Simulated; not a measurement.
Computed with an electronic-structure code, DFT PBE, scalar-relativistic, plane waves, PAW. All cells share a 420 eV cutoff and Γ-centred k meshes spaced about 0.3 Å⁻¹ or finer (0.25 for metals, 2π included). No spin polarisation.

These are static total energies at zero pressure.

Two forms of Ga₂PN were relaxed alike.

A.

```
CELL_PARAMETERS angstrom
-2.52320 2.52320 4.94980
2.52320 -2.52320 4.94980
2.52320 2.52320 -4.94980
ATOMIC_POSITIONS crystal
Ga 0.56734 0.62500 0.44234
Ga 0.18266 0.12500 0.55766
Ga 0.87500 0.43266 0.05766
Ga 0.37500 0.81734 0.94234
P 0.00000 0.00000 0.00000
P 0.75000 0.25000 0.50000
N 0.50000 0.50000 0.00000
N 0.25000 0.75000 0.50000
```

B.

```
CELL_PARAMETERS angstrom
3.56658 0.00000 0.00000
0.00000 3.56658 0.00000
0.00000 0.00000 5.01865
ATOMIC_POSITIONS crystal
Ga 0.50000 0.00000 0.70808
Ga 0.00000 0.50000 0.29191
P 0.00000 0.00000 0.00000
N 0.50000 0.50000 0.50000
```

Problem. Which form is favoured at zero pressure, and by what margin per atom?

Solution. A is lower, by 96 meV/atom. A has P and N ordered on zinc blende sites, space group I-42d (No. 122), 15.8 Å³/atom and a gap of 1.13 eV on its mesh; B has P and N ordered on zinc blende sites, space group P-4m2 (No. 115), 16.0 Å³/atom and no gap. In A, Ga has 2 N at 2.02 Å and 2 P at 2.35 Å; around P lie 4 Ga at 2.35 Å; N has 4 Ga at 2.02 Å. In B, Ga has 2 N at 2.07 Å and 2 P at 2.31 Å; P has 4 Ga at 2.31 Å; N has 4 Ga at 2.07 Å. Both come from trial cells of a structure search.

Kohn–Sham gaps at this level usually fall short of measured ones. The zero gap of P-4m2 may come from the functional, which often closes small gaps. Trial moments fell under 0.15 μB along the way in P-4m2; another start might hold them. Cells relaxed within their symmetry can be saddle points.

Wall times, where recorded: PBE single point (2 runs, 4 atoms), 15 to 16 s each; PBE cell relaxation (2 runs, 4 to 8 atoms), 87 s to 2.1 min each. They ran on one thread of Intel Xeon Platinum 8259CL (Skylake/Cascade Lake). Launch command: `dft run input.yaml --threads 1 --pin off --max-ram 2560MiB --backend cpu --events-out ev --progress --plain --runs-dir out`. The times give a sense of scale, and aren't a controlled comparison. The hosts were shared, so the times are rough. The program was a development build.
